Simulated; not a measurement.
# armchair WS2 nanoribbon (N = 5, bare edges): bands under strain, part 2 of 3

What gap, if any, does the armchair WS2 nanoribbon (N = 5, bare edges) have, and how does it change under strain?

DFT PBE, plane waves, PAW; relaxation of a wire's period (the session's first sound run).

So far. Step 2 (Relaxation of atoms and period): The cell's length comes to 5.461 Å with no moment.

## 3. The perfect wire

This step: DFT PBE, plane waves, PAW; bands of a perfect wire.

At the relaxed period the bands are computed along the axis; those that cross an energy going forward count the channels that a perfect wire would open there.

input.yaml

```yaml
crystal:
  lattice:
    - [13.36, 0.0, 0.0]
    - [0.0, 10.14, 0.0]
    - [0.0, 0.0, 5.4608327841]
  atoms:
    - { symbol: W, position: [0.281121961, 0.5, 0.03401232] }
    - { symbol: W, position: [0.5, 0.5, 0.984276475] }
    - { symbol: W, position: [0.718878039, 0.5, 0.03401232] }
    - { symbol: S, position: [0.253176556, 0.657745516, 0.323534631] }
    - { symbol: S, position: [0.253176556, 0.342254484, 0.323534631] }
    - { symbol: S, position: [0.5, 0.646995234, 0.335709698] }
    - { symbol: S, position: [0.5, 0.353004766, 0.335709698] }
    - { symbol: S, position: [0.746823444, 0.657745516, 0.323534631] }
    - { symbol: S, position: [0.746823444, 0.342254484, 0.323534631] }
    - { symbol: W, position: [0.372239611, 0.5, 0.51014221] }
    - { symbol: W, position: [0.627760389, 0.5, 0.51014221] }
    - { symbol: S, position: [0.381907611, 0.661401282, 0.823797468] }
    - { symbol: S, position: [0.381907611, 0.338598718, 0.823797468] }
    - { symbol: S, position: [0.618092389, 0.661401282, 0.823797468] }
    - { symbol: S, position: [0.618092389, 0.338598718, 0.823797468] }
kpoints:
  mp_grid: { grid: [1, 1, 15] }
  band_path: { path: ["Γ", Z], npoints: 90 }
scf:
  occupations: { method: fermi_dirac, width: 0.05 }
hamiltonian:
  xc: pbe
output:
  dos: { e_range: [-5, 4] }
  write_potential: true
  write_density: true
  volumetric_format: npy
```

Launch:

```console
> dft run input.yaml --threads 4 --pin off --max-ram 16384MiB --backend cpu --events-out ev --progress --plain --runs-dir out
```

Numbers of over 12 decimals in the logs are rounded to 6 here.

The program printed:

```text
[...]
Crystal: 15 atoms, lattice volume = 739.781 Å³
Basis set: ecut = 420 eV, 14423 PW (Γ)
Bands: 80, of which v1, the nominal top of the filled ones, is band 65 counted from 1 (64 counted from 0)
Symmetry: 4 space group operations
[...]
k-points: 8 of 15 (time reversal used)
[...]
SCF iter   1: F=—  HF=-60948.955864 eV  |F-HF|=—  |Δ(HF+E_count)|=         —  Δρ=8.25e-3  dr2=6.50e-1  ethr=1.77e-3  ⟨swp⟩=8.0  Hψ=2886  notcnv=0  defer=5
[...]
SCF iter  11: F=-60948.901008 eV  HF=-60948.901008 eV  |F-HF|=4.93e-8  |Δ(HF+E_count)|=   6.51e-8  Δρ=1.79e-6  dr2=6.57e-8  ethr=7.69e-11  ⟨swp⟩=10.2  Hψ=1841  notcnv=0
SCF 1 converged in 11 iterations: F = -60948.901008 eV  dr2 = 6.57e-8
[...]
NSCF: frozen V_eff on 91 k-points
WARN: The output density's exchange-correlation potential varies sharply where the density is thin. Do not read a vacuum level from v_tot or v_xc, or from such a field of the output density. On a cell that repeats whose density bears no net charge and no dipole along the vacuum's axis use v_es (v_loc + v_h of the components); under efield.dipole_correction with no amplitude use v_es + v_field, which holds any externa [...]
SCF converged after 11 iterations
Free energy (F): -60948.901008 eV
[...]
Internal energy: -60948.896192 eV  (E = F + TS)
E sigma→0 (E₀):  -60948.898600 eV
Entropy (-TS):   -0.004816 eV (-0.321 meV/atom)
Fermi energy:    0.834468 eV
[...]
--- Band table (eV; the first three rows and the last of 8) ---
  k-point 0: bands = [... 61 lower, 0.0349, 0.1121, 0.3773, 0.4939, 1.0123, 1.2211, 1.3444, 1.4316, ... 11 higher]
  k-point 1: bands = [... 61 lower, 0.0151, 0.1176, 0.3983, 0.5071, 1.0550, 1.2327, 1.3385, 1.4325, ... 11 higher]
  k-point 2: bands = [... 61 lower, -0.0275, 0.1358, 0.4421, 0.5251, 1.1707, 1.2801, 1.3215, 1.4362, ... 11 higher]
  k-point 7: bands = [... 61 lower, -0.0898, 0.2673, 0.5250, 0.5545, 1.2413, 1.4572, 1.6260, 1.7183, ... 11 higher]
```

It took 57 s on 4 threads of Intel Xeon Platinum 8375C at 2.90GHz (Ice Lake), shared host; peak memory 3.2 GiB.

This step gave:

```yaml
energy_at_zero_smearing: -60948.8986 eV
band_gap: 0.4483 eV
```

The electronic bands at the labelled points (eV, zero at the Fermi level; v1 is the highest filled band, c1 the lowest empty one):

| point | v4 | v3 | v2 | v1 | c1 | c2 | c3 | c4 |
| --- | --- | --- | --- | --- | --- | --- | --- | --- |
| Γ | -0.80 | -0.72 | -0.46 | -0.34 | 0.18 | 0.39 | 0.51 | 0.60 |
| halfway | -0.91 | -0.64 | -0.32 | -0.32 | 0.44 | 0.62 | 0.62 | 0.63 |
| Z | -0.92 | -0.57 | -0.31 | -0.28 | 0.41 | 0.62 | 0.79 | 0.89 |

The gap is 0.448 eV, with spin left out.

On this path the gap is indirect, 0.45 eV, with the valence top between Γ and Z and the conduction bottom at Γ. The least direct gap is 0.52 eV.

## 4. Strain along the wire, period over the relaxed period 0.96, k-mesh 1×1×12

This step: DFT PBE, plane waves, PAW; relaxation at a fixed period.

The period is set to 0.96 times the relaxed one and the atoms relax within it: strain changes bond lengths and angles, which shifts the bands against each other. Against the first PBE run of this kind, the mesh along the wire has 12 points against 15.

The cell differs from the one that the last finished run ended in (c 5.461 → 5.242 Å).

input.yaml, as its differences from that of step 3:

```diff
@@ -4,7 +4,7 @@
     - [0.0, 10.14, 0.0]
-    - [0.0, 0.0, 5.4608327841]
+    - [0.0, 0.0, 5.2423994727]
   atoms:
-    - { symbol: W, position: [0.281121961, 0.5, 0.03401232] }
+    - { symbol: W, position: [0.281121961, 0.5, 0.03401232], spin: 0.3 }
     - { symbol: W, position: [0.5, 0.5, 0.984276475] }
-    - { symbol: W, position: [0.718878039, 0.5, 0.03401232] }
+    - { symbol: W, position: [0.718878039, 0.5, 0.03401232], spin: 0.3 }
     - { symbol: S, position: [0.253176556, 0.657745516, 0.323534631] }
@@ -21,4 +21,6 @@
     - { symbol: S, position: [0.618092389, 0.338598718, 0.823797468] }
+magnetization:
+  spin_polarized: true
 kpoints:
-  mp_grid: { grid: [1, 1, 15] }
+  mp_grid: { grid: [1, 1, 12] }
   band_path: { path: ["Γ", Z], npoints: 90 }
@@ -28,6 +30,6 @@
   xc: pbe
+relax:
+  max_steps: 40
+  f_tol: 0.02
 output:
-  dos: { e_range: [-5, 4] }
-  write_potential: true
-  write_density: true
-  volumetric_format: npy
+  stress: true
```

The program printed:

```text
Warning: output.stress: scf.convergence.dr2_threshold = 1e-7 eV (the SCF's general default) is looser than the 1.5e-9 eV advised for a printed stress (1e-10 eV for each atom of the cell: 15). What an SCF threshold leaves in a stress goes as its square root, and in the free energy as the threshold itself, and one threshold admits the most on a small cell: [figures from the program's tests cut] Every solve of this run  [...]
[...]
Crystal: 15 atoms, lattice volume = 710.190 Å³
Basis set: ecut = 420 eV, 13881 PW (Γ), exchange–correlation on 180×144×72 points (8 copies of the dense FFT grid, shifted against one another)
Bands: 81, of which v1, the nominal top of the filled ones, is band 65 counted from 1 (64 counted from 0)
Symmetry: 4 space group operations
[...]
k-points: 7 of 12 (time reversal used)
[...]
Starting moments: Σ|m| = 0.6 μB on 2 of 15 sites
[...]
SCF iter   1: F=—  HF=-60952.446368 eV  |F-HF|=—  |Δ(HF+E_count)|=         —  Δρ=1.76e-2 (↑1.76e-2 ↓1.69e-2)  dr2=1.37e1  dr2_m=1.41e-2  M=0.002 μB ∫|m|=0.432 μB  β_m=0.30  ethr=3.10e-3  ⟨swp⟩=7.7  Hψ=5143  notcnv=0  defer=1
[...]
SCF iter  13: F=-60948.514958 eV  HF=-60948.514958 eV  |F-HF|=2.36e-8  |Δ(HF+E_count)|=   4.02e-8  Δρ=1.00e-6 (↑1.00e-6 ↓5.53e-7)  dr2=3.12e-8  dr2_m=1.81e-9  M=0.000 μB ∫|m|=0.000 μB  ethr=7.10e-11  ⟨swp⟩=1.0  Hψ=3058  notcnv=0
[...]
SCF 1 converged in 13 iterations: F = -60948.514958 eV  dr2 = 3.12e-8
[...]
relax step   1: F+E_penalty+E_count = -60948.51495823 eV  Δ(F+E_penalty+E_count) = +0.000e0 eV  max|allowed force component| = 1.029e0 eV/Å  Δτ_max = 0.0000 Å  (13 SCF iters, dr2 threshold 1.00e-5 eV, accepted)
[...]
SCF iter   9: F=-60948.618027 eV  HF=-60948.618038 eV  |F-HF|=1.13e-5  |Δ(HF+E_count)|=   2.74e-5  Δρ=1.21e-5 (↑1.21e-5 ↓1.19e-5)  dr2=1.28e-5  dr2_m=4.76e-10  M=0.000 μB ∫|m|=0.000 μB  ethr=6.34e-9  ⟨swp⟩=2.0  Hψ=3756  notcnv=0
[...]
SCF 2 converged in 9 iterations: F = -60948.618027 eV  dr2 = 1.28e-5
relax step   2: F+E_penalty+E_count = -60948.61802698 eV  Δ(F+E_penalty+E_count) = -1.031e-1 eV  max|allowed force component| = 6.625e-1 eV/Å  Δτ_max = 0.1593 Å  (9 SCF iters, dr2 threshold 6.62e-5 eV, accepted)
SCF iter   1: F=—  HF=-60948.720173 eV  |F-HF|=—  |Δ(HF+E_count)|=         —  Δρ=2.46e-3 (↑2.39e-3 ↓2.46e-3)  dr2=2.01e-1  dr2_m=1.07e-3  M=-0.000 μB ∫|m|=0.016 μB  β_m=0.30  ethr=2.25e-3  ⟨swp⟩=4.0  Hψ=2476  notcnv=0  defer=84
[...]
SCF iter   9: F=-60948.696992 eV  HF=-60948.696999 eV  |F-HF|=6.93e-6  |Δ(HF+E_count)|=   5.90e-6  Δρ=9.60e-6 (↑8.53e-6 ↓9.60e-6)  dr2=7.55e-6  dr2_m=3.07e-9  M=-0.000 μB ∫|m|=0.000 μB  ethr=1.39e-9  ⟨swp⟩=1.8  Hψ=3241  notcnv=0
[...]
SCF 3 converged in 9 iterations: F = -60948.696992 eV  dr2 = 7.55e-6
[...]
relax step   3: F+E_penalty+E_count = -60948.69699171 eV  Δ(F+E_penalty+E_count) = -7.896e-2 eV  max|allowed force component| = 1.671e-1 eV/Å  Δτ_max = 0.0864 Å  (9 SCF iters, dr2 threshold 2.74e-5 eV, accepted)
[...]
relax step   4: F+E_penalty+E_count = -60948.69940758 eV  Δ(F+E_penalty+E_count) = -2.416e-3 eV  max|allowed force component| = 1.215e-1 eV/Å  Δτ_max = 0.0046 Å  (6 SCF iters, dr2 threshold 1.77e-6 eV, accepted)
[...]
relax step   5: F+E_penalty+E_count = -60948.69904609 eV  Δ(F+E_penalty+E_count) = +3.615e-4 eV  max|allowed force component| = 1.574e-1 eV/Å  Δτ_max = 0.0176 Å  (8 SCF iters, dr2 threshold 9.38e-7 eV, rejected (line search))
[...]
relax step   6: F+E_penalty+E_count = -60948.70153720 eV  Δ(F+E_penalty+E_count) = -2.130e-3 eV  max|allowed force component| = 3.176e-2 eV/Å  Δτ_max = 0.0086 Å  (8 SCF iters, accepted)
[...]
relax step   7: F+E_penalty+E_count = -60948.70192710 eV  Δ(F+E_penalty+E_count) = -3.899e-4 eV  max|allowed force component| = 3.465e-2 eV/Å  Δτ_max = 0.0070 Å  (8 SCF iters, accepted)
SCF iter   1: F=—  HF=-60948.701840 eV  |F-HF|=—  |Δ(HF+E_count)|=         —  Δρ=5.23e-5 (↑5.23e-5 ↓5.22e-5)  dr2=5.03e-5  dr2_m=1.12e-7  M=-0.000 μB ∫|m|=0.000 μB  β_m=0.65  ethr=6.35e-7  ⟨swp⟩=2.0  Hψ=2066  notcnv=0  defer=86
[...]
SCF iter   6: F=-60948.702019 eV  HF=-60948.702019 eV  |F-HF|=3.70e-8  |Δ(HF+E_count)|=  3.64e-10  Δρ=7.68e-7 (↑7.68e-7 ↓7.56e-7)  dr2=4.79e-8  dr2_m=2.89e-12  M=-0.000 μB ∫|m|=0.000 μB  ethr=7.69e-11  ⟨swp⟩=3.0  Hψ=3704  notcnv=0
[...]
SCF 8 converged in 6 iterations: F = -60948.702019 eV  dr2 = 4.79e-8
relax step   8: F+E_penalty+E_count = -60948.70201929 eV  Δ(F+E_penalty+E_count) = -9.219e-5 eV  max|allowed force component| = 5.876e-3 eV/Å  Δτ_max = 0.0024 Å  (6 SCF iters, accepted)
[...]
the band table was solved once a step of the walk had ended and its energy, with any forces and stress, was formed, with the checks that follow a solve (6027 applications of the Hamiltonian). They found nothing against the state; the energy, forces and stress were not computed again (output.eigenvalues in the input reference)
[...]
SCF converged after 6 iterations
Magnetization: -0.0000 μB (65.0000 up, 65.0000 down)
Absolute magnetization: 0.0000 μB (∫|ρ↑−ρ↓|, with the PAW one-centre terms)
[...]
Per-site moments (μB) at R_I (Å): [(-7.009538864400356e-7, 0.943140), (1.376567082146463e-7, 0.985955), (-7.009538865411643e-7, 0.943140), (8.098950328427095e-8, 0.943140), (8.098950330234806e-8, 0.943140), (4.368526218848499e-9, 0.985955), (4.3685263452690345e-9, 0.985955), (8.098950329291664e-8, 0.943140), (8.098950328320841e-8, 0.943140), (5.711888558106779e-7, 0.972130), (5.711888559286548e-7, 0.972130), (6.744632911149416e-8, 0.972130), (6.74463291505092e-8, 0.972130), (6.744632907039068e-8, 0.972130), (6.744632916140024e-8, 0.972130)]
Free energy (F): -60948.702019 eV
[...]
Internal energy: -60948.697164 eV  (E = F + TS)
E sigma→0 (E₀):  -60948.699592 eV
Entropy (-TS):   -0.004855 eV (-0.324 meV/atom)
Fermi energy:    1.045758 eV
[...]
--- Forces (eV/Å), atoms counted from 1 ---
  atom   1  W     -0.00072948     0.00000000    -0.00194890
  atom   2  W      0.00000000     0.00000000     0.00143647
  atom   3  W      0.00072948     0.00000000    -0.00194890
  atom   4  S     -0.00065616     0.00341146     0.00041930
  atom   5  S     -0.00065616    -0.00341146     0.00041930
  atom   6  S      0.00000000    -0.00527168     0.00378850
  atom   7  S      0.00000000     0.00527168     0.00378850
  atom   8  S      0.00065616     0.00341146     0.00041930
  atom   9  S      0.00065616    -0.00341146     0.00041930
  atom  10  W      0.00587647     0.00000000     0.00021302
  atom  11  W     -0.00587647     0.00000000     0.00021302
  atom  12  S      0.00011838     0.00125856    -0.00184161
  atom  13  S      0.00011838    -0.00125856    -0.00184161
  atom  14  S     -0.00011838     0.00125856    -0.00184161
  atom  15  S     -0.00011838    -0.00125856    -0.00184161
  max |Σ_I F_I| component: 1.48e-4 eV/Å
--- Stress (GPa, compression-positive) ---
        0.005424      -0.000000       0.000000
       -0.000000       0.043040      -0.000000
        0.000000      -0.000000       2.194325
  P = ⅓ Tr σ = 0.7476 GPa (7.476 kbar)
--- Band table (eV; the first three rows and the last of 14) ---
  k-point 0 ↑: bands = [... 61 lower, 0.3432, 0.4418, 0.7598, 0.7850, 1.2117, 1.4177, 1.5335, 1.7511, ... 12 higher]
  k-point 1 ↑: bands = [... 61 lower, 0.3406, 0.4526, 0.7663, 0.7798, 1.3038, 1.4548, 1.5260, 1.7483, ... 12 higher]
  k-point 2 ↑: bands = [... 61 lower, 0.3236, 0.4859, 0.7237, 0.7657, 1.5064, 1.5202, 1.5830, 1.7454, ... 12 higher]
  k-point 6 ↓: bands = [... 61 lower, 0.2285, 0.5099, 0.5675, 0.6921, 1.5005, 1.7478, 1.9025, 1.9267, ... 12 higher]
--- Relaxed structure (8 steps of the walk, 7 accepted, 0 SCFs on fresh bases) ---
  F+E_penalty+E_count = -60948.70201929 eV   max|allowed force component| = 5.876e-3 eV/Å
  atoms:
    - { symbol: W, position: [0.276406, 0.5, 0.022941] }
    - { symbol: W, position: [0.5, 0.5, 0.984688] }
    - { symbol: W, position: [0.723594, 0.5, 0.022941] }
    - { symbol: S, position: [0.247828, 0.657250, 0.326912] }
    - { symbol: S, position: [0.247828, 0.342750, 0.326912] }
    - { symbol: S, position: [0.5, 0.649621, 0.337000] }
    - { symbol: S, position: [0.5, 0.350379, 0.337000] }
    - { symbol: S, position: [0.752172, 0.657250, 0.326912] }
    - { symbol: S, position: [0.752172, 0.342750, 0.326912] }
    - { symbol: W, position: [0.371179, 0.5, 0.506895] }
    - { symbol: W, position: [0.628821, 0.5, 0.506895] }
    - { symbol: S, position: [0.381648, 0.662685, 0.826831] }
    - { symbol: S, position: [0.381648, 0.337315, 0.826831] }
    - { symbol: S, position: [0.618352, 0.662685, 0.826831] }
    - { symbol: S, position: [0.618352, 0.337315, 0.826831] }
```

Elapsed: 3.2 min, on 4 threads; peak memory 4.9 GiB.

The steps of the relaxation:

| step | energy less that of the first step (eV) | largest force component (eV/Å) |
| --- | --- | --- |
| 1 | 0.0000 | 1.0290 |
| 2 | -0.1031 | 0.6625 |
| 3 | -0.1820 | 0.1671 |
| 4 | -0.1845 | 0.1215 |
| 5 | -0.1841 | 0.1574 |
| 6 | -0.1866 | 0.0318 |
| 7 | -0.1870 | 0.0347 |
| 8 | -0.1871 | 0.0059 |

Relaxation step 5 was tried and not accepted.

Forces are held to the 4 operations that the run works with; a distortion that breaks them can't arise in this run.

The atoms that moved most (Å):

| atom | dx | dy | dz | length |
| --- | --- | --- | --- | --- |
| W3 | 0.063 | 0.000 | -0.058 | 0.086 |
| W1 | -0.063 | 0.000 | -0.058 | 0.086 |
| S9 | 0.071 | 0.005 | 0.018 | 0.074 |
| S8 | 0.071 | -0.005 | 0.018 | 0.074 |
| S5 | -0.071 | 0.005 | 0.018 | 0.074 |
| S4 | -0.071 | -0.005 | 0.018 | 0.074 |
| S7 | 0.000 | -0.027 | 0.007 | 0.027 |
| S6 | 0.000 | 0.027 | 0.007 | 0.027 |

The relaxed structure:

```cif
data_structure
_symmetry_space_group_name_H-M 'P 1'
_symmetry_Int_Tables_number 1
_cell_length_a 13.3600
_cell_length_b 10.1400
_cell_length_c 5.2424
_cell_angle_alpha 90.000
_cell_angle_beta 90.000
_cell_angle_gamma 90.000
_cell_volume 710.19
loop_
_atom_site_label
_atom_site_type_symbol
_atom_site_fract_x
_atom_site_fract_y
_atom_site_fract_z
_atom_site_occupancy
W1 W 0.27641 0.50000 0.02294 1
W2 W 0.50000 0.50000 0.98469 1
W3 W 0.72359 0.50000 0.02294 1
S4 S 0.24783 0.65725 0.32691 1
S5 S 0.24783 0.34275 0.32691 1
S6 S 0.50000 0.64962 0.33700 1
S7 S 0.50000 0.35038 0.33700 1
S8 S 0.75217 0.65725 0.32691 1
S9 S 0.75217 0.34275 0.32691 1
W10 W 0.37118 0.50000 0.50689 1
W11 W 0.62882 0.50000 0.50689 1
S12 S 0.38165 0.66268 0.82683 1
S13 S 0.38165 0.33732 0.82683 1
S14 S 0.61835 0.66268 0.82683 1
S15 S 0.61835 0.33732 0.82683 1
```

Numbers from this step:

| Property | Result |
| --- | --- |
| energy at zero smearing | -60948.6996 eV |
| band gap | 0.427 eV |

The gap is 0.427 eV, against 0.448 eV under PBE at the relaxed period, with no moment.

## 5. At a strained period, period over the relaxed period 0.98, k-mesh 1×1×12

The period is set to 0.98 times the relaxed one and the atoms relax within it: strain changes bond lengths and angles, which shifts the bands against each other. Against the first PBE run of this kind, the mesh along the wire has 12 points against 15.

The cell differs from the one that the last finished run ended in (c 5.242 → 5.352 Å).

input.yaml, as its differences from that of step 4:

```diff
@@ -4,3 +4,3 @@
     - [0.0, 10.14, 0.0]
-    - [0.0, 0.0, 5.2423994727]
+    - [0.0, 0.0, 5.3516161284]
   atoms:
```

The program printed:

```text
[...]
Crystal: 15 atoms, lattice volume = 724.986 Å³
Basis set: ecut = 420 eV, 14149 PW (Γ), exchange–correlation on 180×144×72 points (8 copies of the dense FFT grid, shifted against one another)
Bands: 81, of which v1, the nominal top of the filled ones, is band 65 counted from 1 (64 counted from 0)
[...]
- { symbol: S, position: [0.749349, 0.342433, 0.325057] }
    - { symbol: W, position: [0.371791, 0.5, 0.508722] }
    - { symbol: W, position: [0.628209, 0.5, 0.508722] }
    - { symbol: S, position: [0.381892, 0.662099, 0.825187] }
    - { symbol: S, position: [0.381892, 0.337901, 0.825187] }
    - { symbol: S, position: [0.618108, 0.662099, 0.825187] }
    - { symbol: S, position: [0.618108, 0.337901, 0.825187] }
[key lines of the parts left out:]
SCF converged after 8 iterations
Magnetization: 0.0000 μB (65.0000 up, 65.0000 down)
Free energy (F): -60948.852466 eV
Fermi energy:    0.931635 eV
P = ⅓ Tr σ = 0.3742 GPa (3.742 kbar)
```

It took 3.5 min on 4 threads; peak memory 5 GiB; 14 min of CPU time.

The steps of the relaxation:

| step | energy less that of the first step (eV) | largest force component (eV/Å) |
| --- | --- | --- |
| 1 | 0.0000 | 0.4857 |
| 2 | -0.0211 | 0.3429 |
| 3 | -0.0425 | 0.0807 |
| 4 | -0.0431 | 0.0596 |
| 5 | -0.0431 | 0.0731 |
| 6 | -0.0431 | 0.0597 |
| 7 | -0.0431 | 0.0728 |
| 8 | -0.0435 | 0.0213 |
| 9 | -0.0437 | 0.0159 |

Relaxation steps 5, 7 were tried and not accepted.

Forces are held to the 4 operations that the run works with; a distortion that breaks them can't arise in this run.

The atoms that moved most (Å):

| atom | dx | dy | dz | length |
| --- | --- | --- | --- | --- |
| W1 | -0.029 | 0.000 | -0.028 | 0.041 |
| W3 | 0.029 | 0.000 | -0.028 | 0.041 |
| S8 | 0.034 | -0.002 | 0.008 | 0.035 |
| S9 | 0.034 | 0.002 | 0.008 | 0.035 |
| S4 | -0.034 | -0.002 | 0.008 | 0.035 |
| S5 | -0.034 | 0.002 | 0.008 | 0.035 |
| S6 | 0.000 | 0.013 | 0.004 | 0.014 |
| S7 | 0.000 | -0.013 | 0.004 | 0.014 |

The relaxed structure:

```cif
data_structure
_symmetry_space_group_name_H-M 'P 1'
_symmetry_Int_Tables_number 1
_cell_length_a 13.3600
_cell_length_b 10.1400
_cell_length_c 5.3516
_cell_angle_alpha 90.000
_cell_angle_beta 90.000
_cell_angle_gamma 90.000
_cell_volume 724.99
loop_
_atom_site_label
_atom_site_type_symbol
_atom_site_fract_x
_atom_site_fract_y
_atom_site_fract_z
_atom_site_occupancy
W1 W 0.27892 0.50000 0.02871 1
W2 W 0.50000 0.50000 0.98466 1
W3 W 0.72108 0.50000 0.02871 1
S4 S 0.25065 0.65757 0.32506 1
S5 S 0.25065 0.34243 0.32506 1
S6 S 0.50000 0.64831 0.33642 1
S7 S 0.50000 0.35169 0.33642 1
S8 S 0.74935 0.65757 0.32506 1
S9 S 0.74935 0.34243 0.32506 1
W10 W 0.37179 0.50000 0.50872 1
W11 W 0.62821 0.50000 0.50872 1
S12 S 0.38189 0.66210 0.82519 1
S13 S 0.38189 0.33790 0.82519 1
S14 S 0.61811 0.66210 0.82519 1
S15 S 0.61811 0.33790 0.82519 1
```

The gap is 0.47 eV, against 0.448 eV under PBE at the relaxed period, with no moment.

[end of part 2 of 3]

[Logs are printed without paths, hosts, clocks, repeated set-up lines and the standing remarks that a program may print on its own settings, such as how far it seeks lower states.]

[Hosts, paths, dates, database ids (printed as entryN), source tags and the programs' standing remarks are cut or masked in the printed files.]
